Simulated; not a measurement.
BaSrTi₂O₆ (tetragonal BaTiO3 sites, Pmm2) by several functionals

All numbers come from an electronic-structure code. The cell comes from a prototype generator: it can be a known phase or a hypothetical one. No magnetic order is allowed.

The cell is a 10-atom cell of BaSrTi₂O₆ built on tetragonal BaTiO3 (relaxed group Pmm2); cell and atoms were relaxed with r2SCAN. Space group Pmm2 (No. 25), orthorhombic; a = 3.940 Å, b = 7.876 Å, c = 4.010 Å in the conventional setting, 12.44 Å³ an atom. Ba has 12 O at 2.77–2.90 Å; Ti has 6 O at 1.85–2.16 Å; O has 2 Ti at 1.97 Å and 2 Sr at 2.69–2.85 Å and 2 Ba at 2.80–2.90 Å; O has 2 Ti at 2.01 Å and 4 Ba at 2.77–2.85 Å; O has 2 Ti at 1.85–2.16 Å and 2 Sr at 2.74 Å and 2 Ba at 2.84 Å; Sr has 12 O at 2.69–2.91 Å; O has 2 Ti at 1.94 Å and 4 Sr at 2.71–2.91 Å.

```
CELL_PARAMETERS angstrom
3.93954 0.00000 0.00000
0.00000 7.87621 0.00000
0.00000 0.00000 4.01041
ATOMIC_POSITIONS crystal
Ba 0.50000 0.00000 0.41941
Ti 0.00000 0.74494 0.90490
O 0.50000 0.74242 0.93757
O 0.00000 0.00000 0.93337
O 0.00000 0.74090 0.44441
Sr 0.50000 0.50000 0.40957
Ti 0.00000 0.25506 0.90490
O 0.50000 0.25758 0.93757
O 0.00000 0.50000 0.94390
O 0.00000 0.25910 0.44441
```

Band edges at fixed r2SCAN geometry:

| level | k mesh | gap (eV) | kind | edges | least direct gap (eV) |
| --- | --- | --- | --- | --- | --- |
| PBE | 6×4×6 | 1.89 | indirect | U → Γ | 2.25 |
| PBE+SOC | 6×4×6 | 1.89 | indirect | U → Γ | 2.25 |
| r2SCAN | 6×4×6 | 2.26 | indirect | U → Γ | 2.62 |
| HSE06 | 4×2×4 | 3.34 | indirect | U → Γ | 3.72 |
| PBE0 | 4×2×4 | 4.08 | indirect | U → Γ | 4.48 |

PBE: smearing of 0.02 eV; the others have fixed occupations.
Wave cutoffs: 420 eV, 500 eV (r2SCAN).

The HSE06 gap is indirect, 3.34 eV (U to Γ), below the direct gap of 3.72 eV at Z. Spin-orbit coupling changes the PBE gap by 0.00 eV, to 1.89 eV.

r2SCAN covers 25 % of the step from PBE to HSE06. For gaps to 0.1 eV, spin-orbit coupling (up to 0.01 eV here) can be left out. All these functionals give a gap of the same kind, indirect.

r2SCAN (ground state on 6×4×6): ε∞: 5.66 along x and y, 5.17 along z. Born charges, averaged over directions: Ba +2.75, Ti +6.59, O -3.18 to -2.89, Sr +2.54 e. The program notes that the ground state's band table doesn't vouch for all the bands that the response reads.

On the PBEsol cell (a = 3.923 Å, b = 7.842 Å, c = 3.970 Å), with PBEsol: 2 optical levels at Γ are imaginary (79i, 76i cm⁻¹, printed negative), so this structure is unstable at this level. The electronic dielectric tensor ε∞ is 6.37, 6.38 and 5.90 along x, y and z. Born charges, averaged over directions: Ba +2.78, Ti +6.84, O -3.26 to -3.03, Sr +2.57 e. The program notes that the ground state's band table doesn't vouch for all the bands that the response reads.

Only the levels marked +SOC include spin-orbit coupling.

The meshes of the hybrids are coarse, so their gaps aren't converged to the digits shown.

Time and hardware: 10 timed runs behind this took 15 s to 4.4 min of wall time each (median 67 s), on 2 threads of AMD EPYC 7R13 (Zen 3), plus one NVIDIA H100 GPU for 5 of the runs. Among them: PBE band structure (10 atoms), 29 s on 2 threads; r2SCAN single point (10 atoms), 32 s on 2 threads; HSE06 single point (10 atoms), 55 s on one NVIDIA H100 GPU, with 2 threads; PBEsol phonon run, 80 s on one NVIDIA H100 GPU, with 2 threads; PBEsol relaxation (10 atoms), 2.7 min on 2 threads; r2SCAN relaxation (10 atoms), 4.4 min on 2 threads. Launch command of the longest: `dft run input.yaml --threads 2 --pin off --max-ram 29491MiB --backend cpu --events-out ev --progress --plain --runs-dir out`. Each time covers all that its run computed. The hosts were shared, so the times are rough. The program was a development build.
